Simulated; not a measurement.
**Levels of theory for SnGeO4 (rutile sites, Cmmm)**

All numbers come from a plane-wave code. Simulation only: non-magnetic, and no claim that this is the phase found in nature.

Structure: SnGeO4 on the sites of the rutile structure (relaxed group Cmmm), at its r2SCAN minimum. The symmetry is Cmmm (No. 65, orthorhombic); a = 6.428 Å, b = 6.544 Å, c = 3.043 Å in the conventional setting, 10.67 Å³ an atom. Around Ge lie 6 O at 1.87–1.94 Å; around Sn lie 6 O at 2.03–2.07 Å; around O lie 1 Ge at 1.87 Å and 2 Sn at 2.03 Å; around O lie 2 Ge at 1.94 Å and 1 Sn at 2.07 Å.

```cif
data_structure
_symmetry_space_group_name_H-M 'Cmmm'
_symmetry_Int_Tables_number 65
_cell_length_a 6.4280
_cell_length_b 6.5440
_cell_length_c 3.0433
_cell_angle_alpha 90.000
_cell_angle_beta 90.000
_cell_angle_gamma 90.000
_cell_volume 128.02
loop_
_atom_site_label
_atom_site_type_symbol
_atom_site_symmetry_multiplicity
_atom_site_Wyckoff_symbol
_atom_site_fract_x
_atom_site_fract_y
_atom_site_fract_z
_atom_site_occupancy
Ge1 Ge 2 c 0.50000 0.00000 0.50000 1
Sn1 Sn 2 a 0.00000 0.00000 0.00000 1
O1 O 4 h 0.20845 0.00000 0.50000 1
O2 O 4 i 0.50000 0.81663 0.00000 1
```

Relaxed lattice by functional, symmetry kept:

| functional | k mesh | a (Å) | b (Å) | c (Å) | volume (Å³/atom) |
| --- | --- | --- | --- | --- | --- |
| PBE | 6×6×8 | 6.526 | 6.642 | 3.082 | 11.13 |
| r2SCAN | 6×6×8 | 6.428 | 6.544 | 3.043 | 10.67 |
| PBEsol | 6×6×8 | 6.451 | 6.560 | 3.056 | 10.78 |

Gaps on the r2SCAN cell, each the least over its mesh and the special points:

| level | k mesh | gap (eV) | kind | edges | least direct gap (eV) |
| --- | --- | --- | --- | --- | --- |
| PBE | 6×6×8 | 1.16 | direct | Γ | 1.16 |
| PBE+SOC | 6×6×8 | 1.16 | direct | Γ | 1.16 |
| r2SCAN | 6×6×8 | 1.83 | direct | Γ | 1.83 |
| HSE06 | 4×4×6 | 2.97 | direct | Γ | 2.97 |
| PBE0 | 4×4×6 | 3.69 | direct | Γ | 3.69 |

PBE, PBE+SOC: smearing of 0.02 eV; the others have fixed occupations.
Wave cutoffs: 420 eV, 500 eV (r2SCAN).

With HSE06 the gap is 2.97 eV and direct, at Γ. Spin-orbit coupling changes the PBE gap by 0.00 eV, to 1.16 eV.

r2SCAN covers 37 % of the step from PBE to HSE06. For gaps to 0.1 eV, spin-orbit coupling (up to 0.01 eV here) can be left out. All these functionals give a gap of the same kind, direct.

r2SCAN (ground state on 6×6×8): The clamped-ion dielectric constant comes out as 4.02, 4.04 and 4.36 along x, y and z. Born charges, averaged over directions: Ge +4.29, Sn +4.26, O -2.14 e. The program notes that the ground state's band table doesn't vouch for all the bands that the response reads.

On the PBEsol cell (a = 6.451 Å, b = 6.560 Å, c = 3.056 Å), with PBEsol: The zone-centre optical frequencies run from 115 to 774 cm⁻¹, none imaginary (the rest of the zone wasn't tested). With the long-range field the highest mode reaches 785 cm⁻¹. The program warns that the force constants, and all that is formed from them, aren't settled on this k mesh. ε∞: 4.59, 4.62 and 4.89 along x, y and z. With the ions relaxed, ε⁰ is 13.1, 15.6 and 12.9 along x, y and z. Born charges, averaged over directions: Ge +4.29, Sn +4.27, O -2.14 e. The program notes that the ground state's band table doesn't vouch for all the bands that the response reads.

Only the levels marked +SOC include spin-orbit coupling.

The meshes of the hybrids are coarse, so their gaps aren't converged to the digits shown.

Cost: 10 timed runs behind this needed 6.2 to 87 s of wall time each (median 30 s), on 2 threads of AMD EPYC 7R13 (Zen 3), plus one NVIDIA H100 GPU for 5 of the runs. For example: PBE band structure (6 atoms), 6.2 s on 2 threads; r2SCAN single point (6 atoms), 8.1 s on 2 threads; PBE relaxation (6 atoms), 23 s on 2 threads; HSE06 single point (6 atoms), 38 s on one NVIDIA H100 GPU, with 2 threads; PBEsol phonon run, 52 s on one NVIDIA H100 GPU, with 2 threads; PBE0 single point (6 atoms), 54 s on one NVIDIA H100 GPU, with 2 threads. This isn't a like-for-like benchmark. The hosts were shared, so the times are rough. The program was a development build.
